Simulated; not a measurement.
input.yaml

```yaml
crystal:
  lattice:
    - [-2.718993663, 2.718993663, 2.718993663]
    - [2.718993663, -2.718993663, 2.718993663]
    - [2.718993663, 2.718993663, -2.718993663]
  atoms:
    - { symbol: K, position: [0.0, 0.0, 0.0] }
hamiltonian:
  xc: rpbe
  pseudopotentials:
    kind: paw
    paw:
      K: "pseudopotentials/K.paw"
basis:
  ecutwfc: 420
  fft_grid_basis: typed
kpoints:
  mp_grid: { grid: [14, 14, 14], shift: [0, 0, 0] }
magnetization:
  spin_polarized: false
scf:
  occupations: { method: fermi_dirac, width: 0.1 }
```

and its output:

```
Engine: dft, x86_64-unknown-linux-gnu
Pseudopotentials: kind: paw
Pseudopotential: K, paw, valence charge 9, recommended cutoff 420 eV (normal) 
Functional definition: RPBE
  parameter kappa = 0.804
  parameter beta = 0.06672455060314922
  exchange = rpbe_x(kappa = kappa, mu = beta*pi^2/3)
  correlation = pbe_c(beta = beta)
Crystal: 1 atoms, lattice volume = 80.405 Å³
Basis set: ecut = 420 eV, 1553 PW (Γ)
Bands: 9, of which v1, the nominal top of the filled ones, is band 5 counted from 1 (4 counted from 0)
Symmetry: 48 space group operations
Space group: Im-3m (ITA 229), of the structure as read, at distance tolerance 4.3e-5 Å
k-points: 104 of 2744
Non-local potential: K, projectors of the file, l = 0: 3, l = 1: 2, l = 2: 2
PAW form: soft (Blöchl's): semilocal exchange-correlation on the pseudo side does not see the compensation charge
PAW frozen core: K, regenerated for the run's functional, and the local potential with it (the file was generated under x = pbe(κ = 0.804, μ = 0.2195149727645171), c = pbe(β = 0.06672455060314922))
PAW one-centre angular grid: K, 110 points (default); XC on 64 Gauss nodes
Initial density: superposition of atomic densities (neutral atoms: chi_scale 0, normalization atom), corrected by the library's trained network
Initial wavefunctions: pseudopotential atomic-orbital guess
Functional: x = rpbe, c = pbe(β = 0.06672455060314922)
SCF iter   1: F=—  HF=-1542.098337 eV  |F-HF|=—  |Δ(HF+E_count)|=         —  Δρ=1.51e-3  dr2=7.39e-4  ethr=1.77e-3  ⟨swp⟩=5.4  Hψ=6914  notcnv=0
SCF iter   2: F=—  HF=-1542.098445 eV  |F-HF|=—  |Δ(HF+E_count)|=   1.08e-4  Δρ=8.43e-4  dr2=3.43e-4  ethr=8.21e-6  ⟨swp⟩=2.4  Hψ=2215  notcnv=0
SCF iter   3: F=—  HF=-1542.098761 eV  |F-HF|=—  |Δ(HF+E_count)|=   3.16e-4  Δρ=2.64e-4  dr2=3.20e-5  ethr=3.81e-6  ⟨swp⟩=2.0  Hψ=1313  notcnv=0
SCF iter   4: F=—  HF=-1542.098757 eV  |F-HF|=—  |Δ(HF+E_count)|=   4.81e-6  Δρ=1.18e-4  dr2=6.36e-6  ethr=3.56e-7  ⟨swp⟩=2.0  Hψ=1403  notcnv=0
SCF iter   5: F=—  HF=-1542.098758 eV  |F-HF|=—  |Δ(HF+E_count)|=   1.27e-6  Δρ=2.46e-5  dr2=4.05e-7  ethr=7.07e-8  ⟨swp⟩=2.0  Hψ=1336  notcnv=0
SCF iter   6: F=-1542.098758 eV  HF=-1542.098758 eV  |F-HF|=6.64e-9  |Δ(HF+E_count)|=   5.36e-8  Δρ=2.65e-6  dr2=1.07e-8  ethr=1.11e-9  ⟨swp⟩=2.0  Hψ=1825  notcnv=0
SCF 1 converged in 6 iterations: F = -1542.098758 eV  dr2 = 1.07e-8
SCF converged after 6 iterations
Free energy (F): -1542.098758 eV
Harris-Foulkes:  -1542.098758 eV  (|F-HF|=6.64e-9)
Internal energy: -1542.072061 eV  (E = F + TS)
E sigma→0 (E₀):  -1542.085410 eV
Entropy (-TS):   -0.026697 eV (-26.697 meV/atom)
Fermi energy:    1.533892 eV
--- Per-component energies (eV) ---
  E_band       = -145.901528
  E_kinetic    = 252.270998
  E_local      = -773.770325  (includes V_loc(G=0)·N_el)
  E_nonlocal   = 11.998005
  E_hartree    = 277.584925
  E_xc         = -134.514668
  E_vxc        = -163.325233  (∫ρ·V_xc dr)
  E_paw        = -785.309665  (= ΣΔE_a)
  E_vpaw       = -28.246613  (= ΣTr[D̂ρ^β])
  E_aug_tail   = -0.000003  (compensation charges beyond the density's cutoff)
  E_ewald      = -390.282023
  E_core_change = -0.049305  (= ΣΔE_core)
  E_smearing   = -0.026697  (= −TS)
  E_closure    = -0.000000  (closes the sum)
  Σ components = -1542.098758   (vs F -1542.098758, Δ=0.00e0)
```

The run behind this took 4.6 s (wall time) on one thread (processor not recorded). The program was a development build.
